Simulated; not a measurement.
Level of theory: DFT PBE, scalar-relativistic, plane waves, PAW. Settings: cutoff 420 eV, Γ-centred meshes spaced at most about 0.3 Å⁻¹, and about 0.25 Å⁻¹ or finer for metals (2π included), Gaussian smearing. No spin polarisation.

Temperature and zero-point effects are left out.

Question: Which of these relaxed structures of Ga2SnO4 is the lowest in energy?
A. Space group R-3m (No. 166), trigonal, a = 3.520 Å, c = 26.604 Å. Ga is surrounded by 1 O at 1.81 Å and 4 O at 2.03–2.07 Å; Sn is surrounded by 6 O at 2.48 Å; O on its first site is surrounded by 4 Ga at 2.03–2.07 Å; around O on its second site lie 1 Ga at 1.81 Å and 3 Sn at 2.48 Å.
B. Space group Fmmm (No. 69), orthorhombic, a = 5.412 Å, b = 10.305 Å, c = 10.356 Å. Ga is surrounded by 4 O at 1.89 Å; Sn is surrounded by 4 O at 2.33 Å; around O lie 2 Ga at 1.89 Å and 1 Sn at 2.33 Å.
C. Space group I-42m (No. 121), tetragonal, a = 4.431 Å, c = 11.338 Å. Around Ga lie 4 O at 1.89 Å; Sn is surrounded by 4 O at 2.35 Å; O is surrounded by 2 Ga at 1.89 Å and 1 Sn at 2.35 Å.
D. Space group P6_322 (No. 182), hexagonal, a = 5.288 Å, c = 8.911 Å. Ga is surrounded by 4 O at 1.82–1.86 Å; Sn is surrounded by 6 O at 2.78 Å and 3 O at 3.05 Å; O on a site of symmetry 32 has 2 Ga at 1.82 Å, 6 O at 2.87 Å and 3 Sn at 3.05 Å; O on a site of symmetry 2 has 2 Ga at 1.86 Å and 2 Sn at 2.78 Å.

Answer: C. The next of these, D, lies 29 meV/atom higher. Counting O atoms around Ga and Sn (those within 1.25 times the shortest such distance or 1.15 times the sum of covalent radii; a plus sign parts nearer from farther groups; the shortest distance is added where it is long for a bond): C has Ga 4, Sn 4; D has Ga 4, Sn 6+3 from 2.8 Å; A has Ga 1+4, Sn 6 from 2.5 Å; B has Ga 4, Sn 4. All come from invented guesses. The lowest form computed isn't among them: it has space group P1 (No. 1), 16.3 Å³/atom and lies 132 meV/atom below the best shown.

For metals, differences of a few meV/atom aren't resolved. Cells relaxed within their symmetry can be saddle points. Some types were kept out of the candidates beforehand, so the set may lack a known form.
